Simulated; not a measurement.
Theory: DFT PBE, scalar-relativistic, plane waves, PAW. Several structures of Ti2RuC3 were relaxed, and the powder pattern of one of them was computed from 10° to 70° in 2θ (λ = 1.5406 Å; lines under 1 % are left out).

Cu Kα1 powder pattern (kinematic, no thermal factors).
```tsv
2θ (°)	relative intensity
13.72	27
27.64	6
30.04	19
36.04	100
41.79	60
42.00	30
44.19	6
46.02	5
50.84	5
58.45	3
60.58	18
60.74	35
62.44	2
67.85	2
69.09	4
```

Problem. Which structure gives it?
1.

Space group Immm (No. 71). a = 3.089 Å, b = 4.338 Å, c = 8.963 Å, α = 90.00°, β = 90.00°, γ = 90.00°
```tsv
atom	site	symmetry	x	y	z
Ti	4i	mm2	0.5000	0.5000	0.8319
Ru	2a	mmm	0.0000	0.0000	0.0000
C	4j	mm2	0.0000	0.5000	0.6688
C	2d	mmm	0.0000	0.5000	0.0000
```

2.

Space group Cm (No. 8). a = 7.616 Å, b = 2.994 Å, c = 5.834 Å, α = 90.00°, β = 115.26°, γ = 90.00°
```json
{"atom": "Ti", "site": "2a", "symmetry": "m", "x": "0.9361", "y": "0.5000", "z": "0.1980"}
{"atom": "Ti", "site": "2a", "symmetry": "m", "x": "0.1161", "y": "0.5000", "z": "0.7987"}
{"atom": "Ru", "site": "2a", "symmetry": "m", "x": "0.8026", "y": "0.0000", "z": "0.5003"}
{"atom": "C", "site": "2a", "symmetry": "m", "x": "0.0834", "y": "0.0000", "z": "0.5086"}
{"atom": "C", "site": "2a", "symmetry": "m", "x": "0.6311", "y": "0.5000", "z": "0.0850"}
{"atom": "C", "site": "2a", "symmetry": "m", "x": "0.4307", "y": "0.5000", "z": "0.9094"}
```

3.

Space group I4/mmm (No. 139). a = 3.055 Å, b = 3.055 Å, c = 12.896 Å, α = 90.00°, β = 90.00°, γ = 90.00°
| atom | site | symmetry | x | y | z |
| --- | --- | --- | --- | --- | --- |
| Ti | 4e | 4mm | 0.5000 | 0.5000 | 0.1676 |
| Ru | 2a | 4/mmm | 0.0000 | 0.0000 | 0.0000 |
| C | 4e | 4mm | 0.5000 | 0.5000 | 0.3333 |
| C | 2b | 4/mmm | 0.5000 | 0.5000 | 0.0000 |

4.

Space group P-3m1 (No. 164). a = 3.108 Å, b = 3.108 Å, c = 7.220 Å, α = 90.00°, β = 90.00°, γ = 120.00°
```tsv
atom	site	symmetry	x	y	z
Ti	2d	3m.	0.3333	0.6667	0.6733
Ru	1a	-3m.	0.0000	0.0000	0.0000
C	1b	-3m.	0.0000	0.0000	0.5000
C	2d	3m.	0.3333	0.6667	0.1598
```

Solution. 3. Its strongest line, at 2θ = 36.04°, has d = λ/(2 sin θ) = 2.490 Å and is the (1 0 3) reflection of the conventional I4/mmm cell with a = 3.055 Å, c = 12.896 Å. The others have their strongest lines at 42.0° (1); 43.3° (2); 41.8° (4).

The cells needn't be stable.
